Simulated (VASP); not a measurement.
# SnTe: energy along a vibration (SMASS = -2)

SnTe, P4mm (no. 99), 2 atoms in the cell. PBEsol, energy along a line of displacements; PAW potentials Te, Sn (PBE set).

Space group without the displacement: Pm-3m (no. 221); Mode: optical mode at Gamma along x; Step along the mode (Å): 0.01.

## Input

INCAR:
```
SYSTEM = SnTe
GGA = PS ; PREC = Accurate
ENCUT = 300 ; EDIFF = 1E-8
ALGO = Normal ; LREAL = .FALSE.
LASPH = .TRUE. ; ISMEAR = 0
SIGMA = 0.03 ; ISYM = 0
LWAVE = .FALSE. ; LCHARG = .FALSE.
IBRION = 0 ; SMASS = -2
POTIM = 1 ; NSW = 9
NELMIN = 4 ; IWAVPR = 11
KPAR = 2
```

KPOINTS:
```
Automatic mesh
0
Gamma
  6 6 6
  0 0 0
```

POSCAR:
```
SnTe
1.0
    3.9047000000      0.0000000000      0.0000000000
    0.0000000000      3.9047000000      0.0000000000
    0.0000000000      0.0000000000      3.9047000000
Te Sn
1 1
Direct
    0.4950628357      0.5000000000      0.5000000000
    0.0053069005      0.0000000000      0.0000000000

    0.0048195364   0.0000000000   0.0000000000
   -0.0051804636   0.0000000000   0.0000000000
```

Commands:
```
cat potpaw_PBE.64/Te/POTCAR potpaw_PBE.64/Sn/POTCAR > POTCAR
mpirun -np 2 vasp_std > vasp.out
```

## Result

- Harmonic frequency (THz, negative if unstable): -2.27
- Force constant (eV/Å²): -1.30
- Cubic term (eV/Å³): 0.0
- Quartic term (eV/Å⁴): -16

Energy along the mode:

| Displacement (Å) | Energy (meV) |
|---|---|
| -0.040 | 0.000 |
| -0.030 | 0.484 |
| -0.020 | 0.821 |
| -0.010 | 1.018 |
| 0.000 | 1.083 |
| 0.010 | 1.018 |
| 0.020 | 0.821 |
| 0.030 | 0.484 |
| 0.040 | 0.000 |

OSZICAR:
```
N       E                     dE             d eps       ncg     rms          rms(c)
DAV:   1     0.155098199676E+02    0.15510E+02   -0.27966E+03  2024   0.543E+02
DAV:   2    -0.724631577360E+01   -0.22756E+02   -0.22023E+02  3118   0.862E+01
DAV:   3    -0.797795623464E+01   -0.73164E+00   -0.72368E+00  2323   0.175E+01
DAV:   4    -0.798428971735E+01   -0.63335E-02   -0.63243E-02  2543   0.190E+00
DAV:   5    -0.798435820665E+01   -0.68489E-04   -0.68486E-04  2244   0.173E-01    0.450E+00
DAV:   6    -0.789955404447E+01    0.84804E-01   -0.28591E-01  2154   0.201E+00    0.280E+00
DAV:   7    -0.789411098006E+01    0.54431E-02   -0.38947E-02  2332   0.936E-01    0.102E+00
DAV:   8    -0.789336382869E+01    0.74715E-03   -0.27881E-03  2104   0.332E-01    0.877E-02
DAV:   9    -0.789339579480E+01   -0.31966E-04   -0.77087E-05  2307   0.656E-02    0.406E-02
DAV:  10    -0.789340175068E+01   -0.59559E-05   -0.50540E-06  2154   0.169E-02    0.142E-02
DAV:  11    -0.789340072234E+01    0.10283E-05   -0.14333E-06  2233   0.699E-03    0.222E-03
DAV:  12    -0.789340067971E+01    0.42628E-07   -0.60835E-08  2167   0.150E-03    0.138E-03
[... left out ...]
      8 T=  2465. E= -.75742290E+01 F= -.78929163E+01 E0= -.78923858E+01  EK= 0.31869E+00 SP= 0.00E+00 SK= 0.00E+00
[... last step whole ...]
       N       E                     dE             d eps       ncg     rms          rms(c)
DAV:   1    -0.789335784918E+01   -0.44159E-03   -0.18501E-02  2160   0.740E-01    0.369E-02
DAV:   2    -0.789340167668E+01   -0.43828E-04   -0.50277E-04  2171   0.157E-01    0.106E-02
DAV:   3    -0.789340062175E+01    0.10549E-05   -0.59072E-06  2531   0.174E-02    0.609E-03
DAV:   4    -0.789340063944E+01   -0.17685E-07   -0.85635E-07  2150   0.592E-03    0.248E-03
DAV:   5    -0.789340064669E+01   -0.72532E-08   -0.87095E-08  2161   0.198E-03
      9 T=  2465. E= -.75747134E+01 F= -.78934006E+01 E0= -.78928816E+01  EK= 0.31869E+00 SP= 0.00E+00 SK= 0.00E+00
```

Limits: NELMIN = 4 forces that many electronic steps, so a loose EDIFF looks better here than it is.

VASP 6.6.1 took 25 s on 2 cores (Intel Xeon Platinum 8375C @ 2.90GHz (Ice Lake)), a shared host.
